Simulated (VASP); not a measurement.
**GePd: relaxation of cell and atoms with PBE**

The system is GePd.

```
Ge Pd
1.0
     0.00000    4.18613    4.18613
     4.18613    0.00000    4.18613
     4.18613    4.18613    0.00000
Ge Pd
4 4
Direct
  0.12500 0.12500 0.12500
  0.12500 0.12500 0.62500
  0.12500 0.62500 0.12500
  0.62500 0.12500 0.12500
  0.62500 0.62500 0.62500
  0.62500 0.62500 0.12500
  0.62500 0.12500 0.62500
  0.12500 0.62500 0.62500
```

The cell was built by a generator and needn't be a form met in nature.

| Quantity | Value |
| --- | --- |
| Program | VASP 6.6.1 |
| Task | relaxation of cell and atoms |
| Functional | PBE |
| Potentials or basis | VASP PAW PBE potentials, release 64 (Ge_d, Pd) |
| Cutoff | 520 eV |
| k mesh | 4 × 4 × 4 |
| Occupations | gaussian, width 0.15 eV |
| Spin | no spin polarisation |
| Further INCAR settings | PREC = Normal; ALGO = Fast; EDIFF = 0.0001; IBRION = 2; EDIFFG = -0.08; NSW = 24; ISIF = 3 |

The relaxed volume is 16.35 Å³/atom and the relaxed cell is a = 5.698 Å, b = 5.698 Å, c = 5.698 Å, α = 60.00°, β = 60.00°, γ = 60.00°. The space group after relaxing (to 0.05 Å) is Fd-3m (No. 227). The energy gained by relaxing is 67.4 meV/atom, the ionic steps are 3 and the pressure after relaxing is -0.2 GPa. The band gap on the k mesh is none (metal or under the smearing width).

Step by step:
| step | energy change (eV) | largest force (eV/Å) | pressure (GPa) | volume (Å³) |
| --- | --- | --- | --- | --- |
| 1 | 0.0000 | 0.0000 | -9.16 | 146.71 |
| 2 | -0.4466 | 0.0000 | 5.73 | 125.55 |
| 3 | -0.5393 | 0.0000 | -0.17 | 130.84 |

Final structure:
```yaml
crystal:
  lattice:
    - [0.00000, 4.02934, 4.02934]
    - [4.02934, 0.00000, 4.02934]
    - [4.02934, 4.02934, 0.00000]
  atoms:
    - { symbol: Ge, position: [0.12500, 0.12500, 0.12500] }
    - { symbol: Ge, position: [0.12500, 0.12500, 0.62500] }
    - { symbol: Ge, position: [0.12500, 0.62500, 0.12500] }
    - { symbol: Ge, position: [0.62500, 0.12500, 0.12500] }
    - { symbol: Pd, position: [0.62500, 0.62500, 0.62500] }
    - { symbol: Pd, position: [0.62500, 0.62500, 0.12500] }
    - { symbol: Pd, position: [0.62500, 0.12500, 0.62500] }
    - { symbol: Pd, position: [0.12500, 0.62500, 0.62500] }
```

Levels at points of the mesh, in eV from the Fermi level:
```csv
k point,band 46,band 47,band 48,band 49,band 50,band 51
"(0.00, 0.00, 0.00)",-1.20,-1.20,-0.67,-0.52,-0.52,-0.52
"(0.50, 0.00, 0.00)",-0.52,-0.08,-0.08,0.02,0.02,0.27
"(0.50, 0.50, 0.00)",-1.24,-0.02,-0.02,1.16,1.16,1.71
```

Run time: 61 s on 2 MPI ranks on Intel(R) Xeon(R) Platinum 8488C (Sapphire Rapids), with other jobs on the host, peak memory 0.23 GiB a rank.
